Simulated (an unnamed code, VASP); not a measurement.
## O: VASP beside the unnamed code

The input INCAR:

```
SYSTEM = O
  PREC = Accurate
  ENCUT = 520
  EDIFF = 1E-6
  ISMEAR = -1
  SIGMA = 0.05
  LREAL = .FALSE.
  LASPH = .TRUE.
  NELM = 150
  ALGO = Normal
  ISIF = 2
  LWAVE = .FALSE.
  LCHARG = .FALSE.
  ISPIN = 2
  MAGMOM = 1 1 1 1 1 1 1 1 1 1 1 1
  LORBIT = 11
  GGA = PE
  IVDW = 12
  IBRION = 2
  NSW = 35
  EDIFFG = -0.3
```

File KPOINTS:

```
Automatic mesh
0
G
  1 1 1
  0 0 0
```

Contents of POSCAR:

```
O
1.0
    6.3313630000      0.0000000000      0.0000000000
    0.0000000000      6.3313630000      0.0000000000
    0.0000000000      0.0000000000      6.3313630000
O
12
Direct
    0.1407136000      0.0744838000      0.8590886000
    0.1558426000      0.0733930000      0.6628830000
    0.7243292000      0.5396236000      0.4887861000
    0.5577985000      0.6434262000      0.4739781000
    0.1896737000      0.5573620000      0.4427558000
    0.1778189000      0.4838970000      0.6249346000
    0.8373139000      0.1465638000      0.1326504000
    0.7487966000     -0.0087868000      0.2148551000
    0.5824988000      0.1638762000      0.5970040000
    0.6045884000     -0.0252124000      0.6468466000
    1.0333391000      0.5655244000      0.9993672000
    0.8447189000      0.5785730000      0.9447878000
```

Input for the unnamed code:

```yaml
crystal:
  lattice:
    - [6.331363, 0.0, 0.0]
    - [0.0, 6.331363, 0.0]
    - [0.0, 0.0, 6.331363]
  atoms:
    - { symbol: O, position: [0.1407136, 0.0744838, 0.8590886], spin: 1.0 }
    - { symbol: O, position: [0.1558426, 0.073393, 0.662883], spin: 1.0 }
    - { symbol: O, position: [0.7243292, 0.5396236, 0.4887861], spin: 1.0 }
    - { symbol: O, position: [0.5577985, 0.6434262, 0.4739781], spin: 1.0 }
    - { symbol: O, position: [0.1896737, 0.557362, 0.4427558], spin: 1.0 }
    - { symbol: O, position: [0.1778189, 0.483897, 0.6249346], spin: 1.0 }
    - { symbol: O, position: [0.8373139, 0.1465638, 0.1326504], spin: 1.0 }
    - { symbol: O, position: [0.7487966, -0.0087868, 0.2148551], spin: 1.0 }
    - { symbol: O, position: [0.5824988, 0.1638762, 0.597004], spin: 1.0 }
    - { symbol: O, position: [0.6045884, -0.0252124, 0.6468466], spin: 1.0 }
    - { symbol: O, position: [1.0333391, 0.5655244, 0.9993672], spin: 1.0 }
    - { symbol: O, position: [0.8447189, 0.578573, 0.9447878], spin: 1.0 }
magnetization:
  spin_polarized: true
basis:
  ecutwfc: 420.0
kpoints:
  mp_grid: { grid: [1, 1, 1] }
hamiltonian:
  xc: pbe
  dispersion: d3bj
scf:
  occupations: { method: fermi_dirac, width: 0.05 }
  lower_state_search: "off"
relax:
  f_tol: 0.3
  max_steps: 15
  adjacent_minimum: "off"
```

Alike in both runs: task relaxation of the atoms; functional PBE; dispersion D3(BJ); k mesh 1 × 1 × 1; occupations fermi-dirac, width 0.05 eV; collinear spin.

|  | VASP | unnamed code |
| --- | --- | --- |
| version | VASP 6.6.1 | unnamed code |
| potentials or method | VASP PAW PBE potentials, release 64 (O) | scalar-relativistic, plane waves, PAW |
| plane-wave cutoff (eV) | 520 | 420 |
| valence electrons in the cell | 72 | 72 |

The unnamed code gave:

- net moment per atom (μB): 1.00
- size of the moment on the site where the two differ most (μB): 0.56
- energy change over the relaxation (meV/atom): -62

**Question.** What did VASP give for the same quantities?

**Answer.** net moment per atom (μB): 1.00; size of the moment on the site where the two differ most (μB): 0.82; energy change over the relaxation (meV/atom): -28.

Site moments also hang on the region over which each program counts them. One of these differences is far larger than is usual between the two programs; its cause wasn't traced.

Caveats: the standard files for N, O and F lose accuracy on very short bonds. A hybrid or GW would open this gap; PBE tends to underestimate it.

Time and hardware:

|  | VASP | unnamed code |
| --- | --- | --- |
| wall time | not given | 42 s |
| run on | 1 core | 1 thread |
| processor | Intel Xeon 6975P-C (Granite Rapids) | not recorded |
| launch command | `mpirun -np 1 vasp_gam > vasp.out` | `dft run input.yaml --threads 1 --pin off --max-ram 3072MiB --backend cpu --events-out ev --progress --plain --runs-dir out` |

Each run was timed once on a host shared with other jobs, which can slow it. The unnamed code's time covers its whole relaxation, of 16 steps. The unnamed code was a development build. These times show the scale of the cost.
